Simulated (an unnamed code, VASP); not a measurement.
## Si5H2C5: VASP beside the unnamed code

Wanted: the spread between two codes on one cell, functional and k mesh. Of the first pair: The structure shown is the start of the unnamed-code relaxation below; VASP solves that cell, so the two are compared at the walk's first step.

Program: the unnamed code. Level of theory: plane waves, with VASP 6.6.1 beside it; PBE. Results are calculated unless marked as measured.

## (1) The starting structure

The cell holds 12 atoms: 5 C, 5 Si and 2 H. Cell: a = 3.097 Å, b = 3.097 Å, c = 28.335 Å, α = 90.0°, β = 90.0°, γ = 120.0°. It derives from SiC. Vacuum lies along c.

## (2) the unnamed code: relaxation, PBE

The unnamed code runs on its PAW soft_1 files.

The two programs are compared at the cell with which this relaxation starts, whose forces are those of its first step.

Input file input.yaml:

```yaml
crystal:
  lattice:
    - [3.0968445432, 0.0, 0.0]
    - [-1.5484222716, 2.6819455858, 0.0]
    - [0.0, 0.0, 28.3349159162]
  atoms:
    - { symbol: C, position: [0.0, 0.0, 0.304179] }
    - { symbol: Si, position: [0.333333, 0.666667, 0.326488] }
    - { symbol: C, position: [0.333333, 0.666667, 0.393417] }
    - { symbol: Si, position: [0.666667, 0.333333, 0.415727] }
    - { symbol: C, position: [0.666667, 0.333333, 0.482656] }
    - { symbol: Si, position: [0.0, 0.0, 0.504965] }
    - { symbol: C, position: [0.0, 0.0, 0.571894] }
    - { symbol: Si, position: [0.333333, 0.666667, 0.594203] }
    - { symbol: C, position: [0.333333, 0.666667, 0.661132] }
    - { symbol: Si, position: [0.666667, 0.333333, 0.683442] }
    - { symbol: H, position: [0.0, 0.0, 0.265272] }
    - { symbol: H, position: [0.666667, 0.333333, 0.734728] }
  periodic: [true, true, false]
kpoints:
  mp_grid: { grid: [10, 10, 1] }
hamiltonian:
  xc: pbe
  pseudopotentials: { kind: paw, paw: { folder: soft_1 } }
scf:
  occupations: { method: gaussian, width: 0.03 }
output:
  forces: true
  eigenvalues: true
relax:
  adjacent_minimum: "off"
  f_tol: 0.003
  max_steps: 120
  constraints: [{ sites: [0, 1, 10] }]
```

Command:

```console
> dft run input.yaml --threads 8 --pin off --max-ram 20480MiB --backend cpu --events-out ev --progress --plain --runs-dir out
```

Numbers of over 12 decimals in the logs are rounded to 6 here.

The log of the run:

```text
Warning: crystal.periodic: the lattice vector that does not repeat stood 0.000° off the slab's normal, 28.335 Å along it as the deck builds it. The run solves the slab on a vector along the normal, 50.404 Å long, with every atom where it was (on the deck's vector they left 15.03 Å outside them, and the widest stretch free of ions among them is 1.90 Å). A fractional position that the run reports is one of the run's ce [...]
[...]
SCF 3 converged in 5 iterations: F = -4467.634145 eV  dr2 = 5.76e-7
relax step   3: F+E_penalty+E_count = -4467.63414529 eV  Δ(F+E_penalty+E_count) = -2.340e-3 eV  max|allowed force component| = 1.255e-2 eV/Å  Δτ_max = 0.0140 Å  (5 SCF iters, dr2 threshold 5.80e-6 eV, accepted)
[...]
relax step   4: F+E_penalty+E_count = -4467.63414564 eV  Δ(F+E_penalty+E_count) = -3.449e-7 eV  max|allowed force component| = 1.297e-2 eV/Å  Δτ_max = 0.0000 Å  (6 SCF iters, accepted)
[...]
relax step   5: F+E_penalty+E_count = -4467.63415400 eV  Δ(F+E_penalty+E_count) = -8.359e-6 eV  max|allowed force component| = 4.341e-3 eV/Å  Δτ_max = 0.0010 Å  (7 SCF iters, accepted)
[...]
relax step   6: F+E_penalty+E_count = -4467.63415468 eV  Δ(F+E_penalty+E_count) = -6.810e-7 eV  max|allowed force component| = 2.809e-4 eV/Å  Δτ_max = 0.0002 Å  (4 SCF iters, accepted)
SCF converged after 4 iterations
Free energy (F): -4467.634155 eV
Harris-Foulkes:  -4467.634155 eV  (|F-HF|=4.32e-9)
Internal energy: -4467.634155 eV  (E = F + TS)
E sigma→0 (E₀):  -4467.634155 eV
Fermi energy:    -4.109861 eV
--- Per-component energies (eV) ---
  E_band       = -453.647661
  E_kinetic    = 688.668189
  E_local      = -157969.403868  (includes V_loc(G=0)·N_el)
  E_nonlocal   = 226.766683
  E_hartree    = 78606.063210
  E_xc         = -544.023187
  E_vxc        = -563.509224  (∫ρ·V_xc dr)
  E_paw        = -3059.247839  (= ΣΔE_a)
  E_vpaw       = -48.292675  (= ΣTr[D̂ρ^β])
  E_aug_tail   = -0.001764  (compensation charges beyond the density's cutoff)
  E_ewald      = 77583.544422
  E_smearing   = -0.000000  (= −TS)
  E_closure    = 0.000000  (closes the sum)
  Σ components = -4467.634155   (vs F -4467.634155, Δ=0.00e0)
--- Forces (eV/Å), atoms counted from 1 ---
  atom   1  C      0.00000000     0.00000000     0.68693538
  atom   2  Si     0.00000000    -0.00000000    -0.66435188
  atom   3  C     -0.00000000     0.00000000    -0.00011794
  atom   4  Si     0.00000000    -0.00000000    -0.00018377
  atom   5  C     -0.00000000     0.00000000    -0.00014487
  atom   6  Si     0.00000000    -0.00000000    -0.00001550
  atom   7  C     -0.00000000     0.00000000    -0.00002490
  atom   8  Si     0.00000000    -0.00000000    -0.00010814
  atom   9  C     -0.00000000     0.00000000    -0.00014233
  atom  10  Si     0.00000000    -0.00000000     0.00028090
  atom  11  H      0.00000000    -0.00000000    -0.02221283
  atom  12  H     -0.00000000     0.00000000     0.00005296
  max |Σ_I F_I| component: 3.29e-5 eV/Å
--- Band table (eV; the first three rows and the last of 14) ---
  k-point 0: bands = ["-20.1625", "-19.7098", "-19.0031", "-18.1320", "-17.2544", "-13.2125", "-12.2089", "-10.6294", "-8.8050", "-7.0023", "-6.0073", "-6.0073", "-5.8096", "-5.8096", "-5.5845", "-5.5165", "-5.5165", "-5.2072", "-5.2072", "-4.9629", "-4.9629", "-1.5262 (-1.5264°)", "-0.4543", "0.0751", "0.3016", "0.4450", "0.5311", "0.7820", "1.0679", "1.2129", "1.3418", "1.8461", "2.0619"]
  k-point 1: bands = ["-19.9917", "-19.5417", "-18.8400", "-17.9764", "-17.1069", "-13.0674", "-12.0875", "-10.5399", "-8.7677", "-7.0900", "-6.9105", "-6.6144", "-6.3316", "-6.2694", "-6.0787", "-5.8975", "-5.7119", "-5.6941", "-5.5131", "-5.3331", "-5.0747", "-1.3487 (-1.3488°)", "-0.2517", "0.2432", "0.5337", "0.6502", "0.7946", "1.0360", "1.3139", "1.3882", "1.7057", "1.9343", "1.9977"]
  k-point 2: bands = ["-19.4858", "-19.0451", "-18.3608", "-17.5230", "-16.6825", "-12.6613", "-11.7733", "-10.3886", "-9.0871", "-8.6302", "-8.2040", "-8.0380", "-7.3880", "-7.1203", "-6.9572", "-6.6462", "-6.6397", "-6.1893", "-5.7451", "-5.7100", "-5.3915", "-0.8656 (-0.8656°)", "-0.6372 (-0.6372°)", "-0.2965 (-0.2966°)", "0.2582", "0.3753", "0.6476", "1.1408", "1.3429", "1.5285", "1.9173", "2.0274", "2.3266"]
  k-point 13: bands = ["-16.2317", "-16.0396", "-15.8100", "-15.5991", "-15.4514", "-12.5217", "-12.2736", "-12.1769", "-11.9884", "-11.5912", "-10.5017", "-10.3261", "-9.9672", "-9.8425", "-9.4164", "-8.8672", "-8.3836", "-7.6478", "-7.5897", "-7.5021", "-7.0538", "-1.0587", "-0.9970", "-0.2615", "-0.2305", "-0.1064", "1.7511", "2.1819", "2.7286", "3.3222 (3.3222°)", "3.5660 (3.5661°)", "3.8308", "4.0161"]
  ° read free of the cell's end (the report's vacuum.weakly_bound_levels)
--- Relaxed structure (6 steps of the walk, 6 accepted, 0 SCFs on fresh bases) ---
  F+E_penalty+E_count = -4467.63415468 eV   max|allowed force component| = 2.809e-4 eV/Å
  cell:  # Å, volume = 418.6338 Å³
    - [3.096844, 0.0, 0.0]
    - [-1.548422, 2.681946, 0.0]
    - [0.0, 0.0, 50.403993]
  atoms:
    - { symbol: C, position: [0.0, 0.0, 0.170996] }
    - { symbol: Si, position: [0.333333, 0.666667, 0.183537] }
    - { symbol: C, position: [0.333333, 0.666667, 0.221098] }
    - { symbol: Si, position: [0.666667, 0.333333, 0.233644] }
    - { symbol: C, position: [0.666667, 0.333333, 0.271263] }
    - { symbol: Si, position: [-1.0799594807821735e-19, 0, 0.283809] }
    - { symbol: C, position: [-1.078085274399483e-19, 0, 0.321434] }
    - { symbol: Si, position: [0.333333, 0.666667, 0.333974] }
    - { symbol: C, position: [0.333333, 0.666667, 0.371608] }
    - { symbol: Si, position: [0.666667, 0.333333, 0.383888] }
    - { symbol: H, position: [0.0, 0.0, 0.149124] }
    - { symbol: H, position: [0.666667, 0.333333, 0.413654] }
```

Elapsed: 39 s, on 8 threads of Arm Neoverse N1, shared host; peak memory 1 GiB.

Reading the cycles: dr2 is the Hartree energy of the density residual (eV), the measure of convergence; HF is the Harris–Foulkes estimate of the energy, which meets the free energy F at convergence.

## (3) VASP: single point, PBE, start cell, pair 1

The same cell, functional, mesh and smearing now go to VASP, with its own data sets.

Lines of VASP's logs that name or quote its potential files are left out.

Input file INCAR:

```
SYSTEM = Si5H2C5
PREC = Accurate
ENCUT = 520
EDIFF = 1E-06
NELM = 120
ISMEAR = 0
SIGMA = 0.03
LREAL = .FALSE.
ALGO = Normal
GGA = PE
NBANDS = 33
LORBIT = 11
LWAVE = .FALSE.
LCHARG = .FALSE.
ISIF = 2
LDIPOL = .TRUE.
IDIPOL = 3
DIPOL = 0.5 0.5 0.494
LVHAR = .TRUE.
LASPH = .TRUE.
GGA_COMPAT = .FALSE.
EFERMI = MIDGAP
NELMDL = -8
KPAR = 4
```

Input file POSCAR:

```
Si5H2C5
1.0
    3.0968445432      0.0000000000      0.0000000000
   -1.5484222716      2.6819455858      0.0000000000
    0.0000000000      0.0000000000     28.3349159162
C Si H
5 5 2
Direct
    0.0000000000      0.0000000000      0.3041789863
    0.3333333333      0.6666666667      0.3934170136
    0.6666666667      0.3333333333      0.4826559938
    0.0000000000      0.0000000000      0.5718939858
    0.3333333333      0.6666666667      0.6611320131
    0.3333333333      0.6666666667      0.3264879990
    0.6666666667      0.3333333333      0.4157270145
    0.0000000000      0.0000000000      0.5049650065
    0.3333333333      0.6666666667      0.5942029985
    0.6666666667      0.3333333333      0.6834420140
    0.0000000000      0.0000000000      0.2652720065
    0.6666666667      0.3333333333      0.7347279964
```

Input file KPOINTS:

```
Automatic mesh
0
Gamma
10 10 1
0 0 0
```

The projector-augmented-wave data sets are C, Si and H (PBE family, release 64).

Command:

```console
> mpirun -np 4 vasp_std
```

The log of the run:

```text
[banner, memory and clock lines left out]
running    4 mpi-ranks, on    1 nodes
 distrk:  each k-point on    1 cores,    4 groups
 distr:  one band on    1 cores,    1 groups

 POSCAR found type information on POSCAR C SiH
 POSCAR found :  3 types and      12 ions
 LDA part: xc-table for (Slater+PW92), standard interpolation
 POSCAR, INCAR and KPOINTS ok, starting setup
 FFT: planning ... GRIDC
 FFT: planning ... GRID_SOFT
 FFT: planning ... GRID
 WAVECAR not read
 entering main loop
       N       E                     dE             d eps       ncg     rms          rms(c)
DAV:   1     0.215082956253E+03    0.21508E+03   -0.17352E+04   924   0.105E+03
DAV:   2    -0.644716437881E+02   -0.27955E+03   -0.26774E+03  1304   0.217E+02
DAV:   3    -0.909626790789E+02   -0.26491E+02   -0.26196E+02  1157   0.663E+01
DAV:   4    -0.921002528787E+02   -0.11376E+01   -0.11350E+01  1376   0.157E+01
DAV:   5    -0.921331686665E+02   -0.32916E-01   -0.32903E-01  1320   0.250E+00
DAV:   6    -0.921346377044E+02   -0.14690E-02   -0.14688E-02  1400   0.481E-01
DAV:   7    -0.921346998768E+02   -0.62172E-04   -0.62166E-04  1328   0.902E-02
DAV:   8    -0.921347030896E+02   -0.32129E-05   -0.32127E-05  1328   0.188E-02    0.198E+01
DAV:   9    -0.826336657918E+02    0.95010E+01   -0.26784E+01  1119   0.201E+01    0.904E+00
DAV:  10    -0.822807301776E+02    0.35294E+00   -0.34145E+00  1272   0.724E+00    0.390E+00
DAV:  11    -0.821639164431E+02    0.11681E+00   -0.25529E-01  1240   0.227E+00    0.129E+00
DAV:  12    -0.821338165482E+02    0.30100E-01   -0.53291E-02  1240   0.115E+00    0.262E-01
DAV:  13    -0.821313046339E+02    0.25119E-02   -0.63089E-03  1328   0.368E-01    0.192E-01
DAV:  14    -0.821273400927E+02    0.39645E-02   -0.33878E-03  1231   0.274E-01    0.691E-02
[...]
DAV:  21    -0.821286004473E+02   -0.52972E-04   -0.62624E-06  1048   0.825E-03    0.325E-03
DAV:  22    -0.821286343746E+02   -0.33927E-04   -0.14409E-06   972   0.396E-03    0.245E-03
DAV:  23    -0.821286917660E+02   -0.57391E-04   -0.50558E-06  1036   0.620E-03    0.138E-03
DAV:  24    -0.821287157175E+02   -0.23952E-04   -0.96932E-07  1005   0.474E-03    0.905E-04
DAV:  25    -0.821287264214E+02   -0.10704E-04   -0.43417E-07   933   0.288E-03    0.661E-04
DAV:  26    -0.821287307393E+02   -0.43179E-05   -0.12230E-07   877   0.161E-03    0.383E-04
DAV:  27    -0.821287334695E+02   -0.27302E-05   -0.90406E-08   900   0.106E-03    0.204E-04
DAV:  28    -0.821287342747E+02   -0.80519E-06   -0.20033E-08   845   0.617E-04
   1 F= -.82128734E+02 E0= -.82128734E+02  d E =0.000000E+00
```

Hardware: 4 MPI ranks of Intel Xeon Platinum 8259CL at 2.50GHz (Skylake/Cascade Lake), shared host.

From OUTCAR (step 3):

```text
ion  position               nearest neighbor table
   1  0.000  0.000  0.304-  11 1.10   6 1.90   6 1.90   6 1.90
   2  0.333  0.667  0.393-   7 1.90   7 1.90   7 1.90   6 1.90
   3  0.667  0.333  0.483-   8 1.90   8 1.90   8 1.90   7 1.90
   4  0.000  0.000  0.572-   9 1.90   9 1.90   9 1.90   8 1.90
   5  0.333  0.667  0.661-  10 1.90  10 1.90  10 1.90   9 1.90
   6  0.333  0.667  0.326-   1 1.90   1 1.90   1 1.90   2 1.90   7 3.10   7 3.10   7 3.10
   7  0.667  0.333  0.416-   2 1.90   2 1.90   2 1.90   3 1.90   8 3.10   8 3.10   8 3.10   6 3.10
                             6 3.10   6 3.10
   8  0.000  0.000  0.505-   3 1.90   3 1.90   3 1.90   4 1.90   9 3.10   7 3.10   7 3.10   9 3.10
                             7 3.10   9 3.10
   9  0.333  0.667  0.594-   4 1.90   4 1.90   4 1.90   5 1.90   8 3.10   8 3.10   8 3.10  10 3.10
                            10 3.10  10 3.10
  10  0.667  0.333  0.683-  12 1.45   5 1.90   5 1.90   5 1.90   9 3.10   9 3.10   9 3.10
  11  0.000  0.000  0.265-   1 1.10
  12  0.667  0.333  0.735-  10 1.45

  LATTYP: Found a hexagonal cell.
 ALAT       =     3.0968445432
 C/A-ratio  =     9.1496087456

 Subroutine GETGRP returns: Found  6 space group operations
 (whereof  6 operations were pure point group operations)

The static configuration has the point symmetry C_3v.

 Found     14 irreducible k-points:

   k-points           NKPTS =     14   k-points in BZ     NKDIM =     14   number of bands    NBANDS=     33

   dimension x,y,z NGX =    24 NGY =   24 NGZ =  216
   dimension x,y,z NGXF=    48 NGYF=   48 NGZF=  432

   ENCUT  =  520.0 eV  38.22 Ry    6.18 a.u.   5.76  5.76 52.68*2*pi/ulx,y,z

   NELECT =      42.0000    total number of electrons

 k-points in reciprocal lattice and weights: Automatic mesh
   0.00000000  0.00000000  0.00000000       0.010
   0.10000000  0.00000000  0.00000000       0.060
   0.20000000  0.00000000  0.00000000       0.060
   0.30000000 -0.00000000  0.00000000       0.060
   0.40000000  0.00000000  0.00000000       0.060
   0.50000000  0.00000000  0.00000000       0.030
   0.10000000  0.10000000  0.00000000       0.060
   0.20000000  0.10000000  0.00000000       0.120
   0.30000000  0.10000000  0.00000000       0.120
[...]
0.40000000  0.20000000  0.00000000       0.060
   0.30000000  0.30000000  0.00000000       0.060

 dipolmoment           0.000000      0.000000      0.065854 electrons x Angstroem

 average (electrostatic) potential at core
       1 -51.9366       2 -52.0055       3 -51.9975       4 -51.9903       5 -52.0084
       6 -87.3268       7 -87.5842       8 -87.5810       9 -87.5757      10 -87.3883
      11 -36.3508      12 -34.7464

 E-fermi :   1.8465

 k-point     1 :       0.0000    0.0000    0.0000
  band No.  band energies     occupation
    ...
     17       0.4641      2.00000
     18       0.7657      2.00000
     19       0.7657      2.00000
     20       0.9902      2.00000
     21       0.9902      2.00000
     22       4.4342      0.00000
     23       5.7626      0.00000
     24       5.9950      0.00000
     25       6.2819      0.00000
     26       6.4450      0.00000
    ...

 k-point     2 :       0.1000    0.0000    0.0000
  band No.  band energies     occupation
    ...
     17       0.2664      2.00000
     18       0.2675      2.00000
     19       0.4391      2.00000
     20       0.6382      2.00000
     21       0.8811      2.00000
     22       4.6108      0.00000
     23       5.9599      0.00000
     24       6.1554      0.00000
     25       6.5117      0.00000
     26       6.7317      0.00000
    ...

 k-point     3 :       0.2000    0.0000    0.0000
  band No.  band energies     occupation
    ...
     17      -0.6663      2.00000
     18      -0.2110      2.00000
     19       0.2026      2.00000
     20       0.2597      2.00000
     21       0.5676      2.00000
     22       5.0915      0.00000
     23       5.3315      0.00000
     24       5.6687      0.00000
     25       6.2056      0.00000
     26       6.5371      0.00000
    ...

  Total        0.2902479      0.2902478      0.4704847      0.0000000      0.0000000      0.0000000
  in kB        1.9760063      1.9760056      3.2030582      0.0000000      0.0000000      0.0000000
  external PRESSURE =       2.3850234 kB  Pullay stress =       0.0000000 kB

  energy-cutoff  :      520.00
  volume of cell :      235.34
      direct lattice vectors                 reciprocal lattice vectors
     3.096844543  0.000000000  0.000000000     0.322909331  0.186431821  0.000000000
    -1.548422272  2.681945586  0.000000000     0.000000000  0.372863642  0.000000000
     0.000000000  0.000000000 28.334915916     0.000000000  0.000000000  0.035292146

 POSITION                                       TOTAL-FORCE (eV/Angst)
 -----------------------------------------------------------------------------------
      0.00000      0.00000      8.61889         0.000000      0.000000      0.713910
     -0.00000      1.78796     11.14744         0.000000      0.000000     -0.049205
      1.54842      0.89398     13.67602         0.000000      0.000000     -0.007557
      0.00000      0.00000     16.20457        -0.000000     -0.000000      0.008720
     -0.00000      1.78796     18.73312         0.000000      0.000000      0.180251
     -0.00000      1.78796      9.25101        -0.000000     -0.000000     -0.609701
      1.54842      0.89398     11.77959         0.000000      0.000000     -0.003622
      0.00000      0.00000     14.30814        -0.000000      0.000000      0.004896
     -0.00000      1.78796     16.83669        -0.000000      0.000000      0.026410
      1.54842      0.89398     19.36527        -0.000000      0.000000     -1.055295
      0.00000      0.00000      7.51646        -0.000000     -0.000000     -0.048723
      1.54842      0.89398     20.81846        -0.000000      0.000000      0.839915
 -----------------------------------------------------------------------------------
    total drift:                               -0.000000     -0.000042     -0.000010

  FREE ENERGIE OF THE ION-ELECTRON SYSTEM (eV)
  ---------------------------------------------------
  free  energy   TOTEN  =       -82.1287342747 eV

  energy  without entropy=      -82.1287342747  energy(sigma->0) =      -82.12873427

 vacuum level on the upper side and lower side of the slab         6.581         5.147

 total charge
# of ion       s       p       d       tot
------------------------------------------
    1        0.836   1.723   0.000   2.559
    2        0.835   1.696   0.000   2.530
    3        0.836   1.695   0.000   2.531
    4        0.836   1.695   0.000   2.531
    5        0.834   1.692   0.000   2.526
    6        0.710   0.972   0.000   1.682
    7        0.706   0.961   0.000   1.667
    8        0.706   0.961   0.000   1.667
    9        0.706   0.960   0.000   1.667
   10        0.716   0.990   0.000   1.706
   11        0.619   0.046   0.000   0.666
   12        0.597   0.015   0.000   0.612
--------------------------------------------------
tot          8.936  13.406   0.000  22.343

[... 3 further parts left out ...]
```

The run ends at a pressure of 0.24 GPa, with forces up to 1.1 eV/Å.

## (4) Comparison

Known differences besides the potentials themselves: the unnamed code cuts the interaction across the vacuum, VASP repeats the sheet with a dipole correction (LDIPOL); the unnamed code takes its cutoff from its data sets, VASP runs at 520 eV. Total energies have different zeros and are not compared.

Forces on 7 of the 12 atoms, those with the largest forces and the largest differences (eV/Å; atoms numbered as in POSCAR):

```tsv
atom	unnamed code x, y, z	VASP x, y, z
C1	0.000, 0.000, 0.691	0.000, 0.000, 0.714
C2	0.000, 0.000, -0.047	0.000, 0.000, -0.049
C5	0.000, 0.000, 0.181	0.000, 0.000, 0.180
Si6	0.000, 0.000, -0.615	0.000, 0.000, -0.610
Si10	0.000, 0.000, -1.072	0.000, 0.000, -1.055
H11	0.000, 0.000, -0.023	0.000, 0.000, -0.049
H12	0.000, 0.000, 0.855	0.000, 0.000, 0.840
```

The forces differ by 6.9 meV/Å r.m.s., which is 2.5 % of the r.m.s. force of 0.276 eV/Å (both taken over all components). Where the cell holds vacuum, a pressure given here is an average over it and none of the material.

## (5) the unnamed code: relaxation, PBE

This run makes the geometry at which the two programs are then compared.

The structure compared here is the end of the unnamed-code relaxation.

This is the run of step 2 again, met here at its other cell.

[end of part 1 of 2]

[Lines on the potential files, build, host, timing and source positions are cut from VASP's logs without a mark.]

[Logs are printed without paths, hosts, clocks, repeated set-up lines and the standing remarks that a program may print on its own settings, such as how far it seeks lower states.]

[Hosts, paths, dates, database ids (printed as entryN), source tags and the programs' standing remarks are cut or masked in the printed files.]

[VASP runs that did not converge can be left out without a line of their own.]
